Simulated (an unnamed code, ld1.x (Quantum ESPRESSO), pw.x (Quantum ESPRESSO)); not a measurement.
# From atom to crystal: PAW potential for samarium (Sm)

- Element: samarium (Sm)
- Generator: ld1.x (Quantum ESPRESSO) 7.5
- Type: PAW
- Functional: PBE
- Relativity: scalar-relativistic
- Frozen core: [Kr] 4d10
- Valence charge: 16
- Reference configuration: 4f5 5s2 5p6 5d1 6s2 6p0
- Partial waves: 5s (bound): rcut 1.85, rcutus 2.10 bohr; 6s (bound): rcut 1.85, rcutus 2.10 bohr; 5p (bound): rcut 2.15, rcutus 2.40 bohr; 6p (bound, empty): rcut 2.15, rcutus 2.40 bohr; 5d (bound): rcut 3.60, rcutus 3.85 bohr; 5d channel at 0.8 Ry: rcut 3.60, rcutus 3.85 bohr; 4f (bound): rcut 0.95, rcutus 1.30 bohr; 4f channel at 0.95 Ry: rcut 0.95, rcutus 1.30 bohr
- Local potential: all-electron potential smoothed inside 3.60 bohr (lloc = -1)
- Core correction: Bessel-smoothed model core, default radius (core density twice the valence density)
- Augmentation charge: PSQ, inside the norm-conserving radii

Atomic tests: cutoffs needed: 90 Ry and 140 Ry (the cutoffs (Ry, on a coarse ladder) from which the occupation-weighted sum of valence levels, in a spherical-Bessel basis at the reference potential, stays within 10 and 1 mRy of its value at 400 Ry); ghost test: no extra level below or beside the all-electron valence levels (s, p, d, f tested) (spherical-Bessel basis up to 400 Ry, 20 bohr box); configuration tests: test run stopped at test 1 of 7 (negative rho).

Crystal test: fcc Sm in pw.x 7.5, no spin, 12³ k-points, Fermi–Dirac smearing 0.01 Ry, cutoffs 170/900 Ry. The reference is all-electron LAPW (unnamed code) with the same functional, mesh and smearing; V0 and B0 come from Birch–Murnaghan fits to the pressures at five volumes. Errors are pseudo minus all-electron; Δ is the rms difference of the E(V) curves that follow from these fits, minima aligned, over ±6 % about the mean V0. Mesh and smearing are coarse, so the numbers serve the comparison and aren't converged zero-temperature values; the lattice is a test structure that the element need not adopt. Spin polarisation and strong correlation are left out, which matters for this element.

```csv
V (Å³/atom),P all-electron (GPa),P pseudo (GPa)
26.096,0.72,4.77
26.782,0.30,3.78
27.469,-0.09,2.91
28.156,-0.44,2.13
28.842,-0.76,1.46
```

All-electron: a0 = 4.780 Å (V0 = 27.31 Å³/atom), B0 = 14.9 GPa.

Pseudopotential: mean pressure error (GPa): +3.06. The pressure does not cross zero within the volumes sampled, so no fit is given. The largest radius (3.85 bohr) exceeds half the bond length (3.20 bohr), so the spheres overlap, which is one possible source of error among others. This is a poor potential for the solid. Atomic configuration tests: test run stopped at test 1 of 7 (negative rho).

Question: At the middle volume, how do free energy and pressure move when the wave cutoff is lowered (ecutrho held at 900 Ry)?

Answer:

| cutoff (Ry) | shift of F (meV/atom) | shift of P (GPa) |
| --- | --- | --- |
| 76 | +201.7 | -7.10 |
| 102 | +90.2 | -1.69 |
| 136 | +6.7 | +0.19 |

The run at the middle volume (72 k-points, 12 iterations) took about 3.2 min on one core of a shared host (Neoverse-V2, 96 threads, 371 GiB, load 38).
